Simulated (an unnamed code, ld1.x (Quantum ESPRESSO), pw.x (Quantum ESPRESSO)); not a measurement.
What a changed setting does to a pw.x run (fcc W)

Potential: ultrasoft, ld1.x (Quantum ESPRESSO) 7.5, PBE; core [Xe] 4f14, reference 5d4 6s1.5 6p0; waves: 6s (bound): rcut 2.60, rcutus 3.00 bohr; 6s channel at 0.05 Ry: rcut 2.60, rcutus 3.00 bohr; 6p (bound, empty): rcut 2.75, rcutus 3.50 bohr; 6p channel at 4.15 Ry: rcut 2.75, rcutus 3.50 bohr; 5d (bound): rcut 2.40, rcutus 2.75 bohr; 5d channel at 3.3 Ry: rcut 2.40, rcutus 2.75 bohr; local part: all-electron potential smoothed inside 1.80 bohr (lloc = -2); core correction: Bessel-smoothed model core, default radius (core density twice the valence density); augmentation: PSQ, inside the norm-conserving radii.

The reference run (k-mesh 14³, cutoffs 40/320 Ry, Fermi–Dirac 0.01 Ry, mixing_beta 0.4, conv_thr 1e-9, no spin) gives -3.83 GPa at 16.478 Å³/atom, where all-electron LAPW gives -0.06 GPa. This run, with its own iteration cap, changes electron_maxstep to 6, a wrong or extreme entry chosen on purpose.

```
&control
  calculation='scf', prefix='x', pseudo_dir='./', outdir='./tmp', tstress=.true., disk_io='none'
/
&system
  ibrav=0, nat=1, ntyp=1, ecutwfc=40, ecutrho=320, nbnd=10,
  occupations='smearing', smearing='fd', degauss=0.01
/
&electrons
  conv_thr=1e-09, mixing_beta=0.4, electron_maxstep=6
/
ATOMIC_SPECIES
W 1.0 W.UPF
CELL_PARAMETERS angstrom
  0.00000000 2.01972156 2.01972156
  2.01972156 0.00000000 2.01972156
  2.01972156 2.01972156 0.00000000
ATOMIC_POSITIONS crystal
W 0.0000 0.0000 0.0000
K_POINTS automatic
14 14 14 0 0 0
```

```bash
pw.x < W.scf.in > W.scf.out
```

Task: How does the run end?

Result: It does not reach self-consistency within its iteration cap.

```
Message from routine setup:
     using ibrav=0 with symmetry is DISCOURAGED, use correct ibrav instead
     lattice parameter (alat)  =       5.3977  a.u.
     unit-cell volume          =     111.1991 (a.u.)^3
     number of electrons       =         6.00
     number of Kohn-Sham states=           10
     kinetic-energy cutoff     =      40.0000  Ry
     charge density cutoff     =     320.0000  Ry
     scf convergence threshold =      1.0E-09
     Exchange-correlation= PBE
     number of k points=   104  Fermi-Dirac smearing, width (Ry)=  0.0100
     iteration #  1     ecut=    40.00 Ry     beta= 0.40
     total energy              =     -41.76780605 Ry
     estimated scf accuracy    <       0.22967573 Ry
     iteration #  2     ecut=    40.00 Ry     beta= 0.40
     total energy              =     -41.78981934 Ry
     estimated scf accuracy    <       0.01263715 Ry
     iteration #  3     ecut=    40.00 Ry     beta= 0.40
     total energy              =     -41.80693574 Ry
     estimated scf accuracy    <       0.00808670 Ry
     iteration #  4     ecut=    40.00 Ry     beta= 0.40
     total energy              =     -41.79633329 Ry
     estimated scf accuracy    <       0.02389993 Ry
     iteration #  5     ecut=    40.00 Ry     beta= 0.40
     total energy              =     -41.79958045 Ry
     estimated scf accuracy    <       0.00061866 Ry
     iteration #  6     ecut=    40.00 Ry     beta= 0.40
     total energy              =     -41.79989692 Ry
     estimated scf accuracy    <       0.00000467 Ry
     convergence NOT achieved after   6 iterations: stopping
     Message from routine punch:
     Nothing written, as per user request (disk_io='none')
```

The run took about 7.1 s on one core of a shared host (Neoverse-V1, 32 threads, 247 GiB, load 11).
